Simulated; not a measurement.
# V, hcp: geometry optimisation

Computed with DFT, revPBE, plane waves (420 eV) with PAW, scalar-relativistic. The PAW files were generated under PBE, with cores re-solved for the functional.

k-point mesh 13×13×7, Fermi-Dirac smearing 0.1 eV, no spin polarisation. Cell and atoms relax.

Starting structure:

```yaml
crystal:
  lattice:
    - [2.6940739632, 0.0, 0.0]
    - [-1.3470369816, 2.3331364918, 0.0]
    - [0.0, 0.0, 4.3994227819]
  atoms:
    - { symbol: V, position: [0.3333333333, 0.6666666667, 0.25] }
    - { symbol: V, position: [0.6666666667, 0.3333333333, 0.75] }
hamiltonian:
  xc: revpbe
  pseudopotentials:
    kind: paw
    paw:
      V: "pseudopotentials/V.paw"
basis:
  ecutwfc: 420
  fft_grid_basis: typed
kpoints:
  mp_grid: { grid: [13, 13, 7], shift: [0, 0, 0] }
magnetization:
  spin_polarized: false
scf:
  occupations: { method: fermi_dirac, width: 0.1 }
relax:
  max_steps: 60
  f_tol: 0.01
  cell: {}
```

Task: What cell does the relaxation end in?

Result: P6_3/mmc with a = 2.632 Å, c = 4.705 Å (c/a = 1.788); 14.11 Å³ per atom against 13.83 at the start (2.1 %).

Task: How much energy does the relaxation gain?

Result: 33.3 meV per atom.

Path of the relaxation (the plane waves are chosen anew near the end, which can shift the energy a little):

```
step  E − E(final) (meV/atom)  V (Å³/atom)  P (GPa)  max force (eV/Å)
   0                    33.26       13.827     3.91             0.000
   1                    14.20       14.199    -0.84             0.000
   2                     2.81       14.323    -2.50             0.000
   3                     0.81       14.179    -0.87             0.000
   4                     0.53       14.106    -0.03             0.000
   5                     0.53       14.103     0.00             0.000
   6                     0.01       14.103     0.09             0.000
   7                     0.00       14.111     0.00             0.000
   8                     0.00       14.111     0.00             0.000
```

Cost: the revPBE relaxation behind this (2 atoms in its input) took 7.2 s of wall time on 2 threads of Arm Neoverse V2. The host was shared with other jobs. The program was a development build.
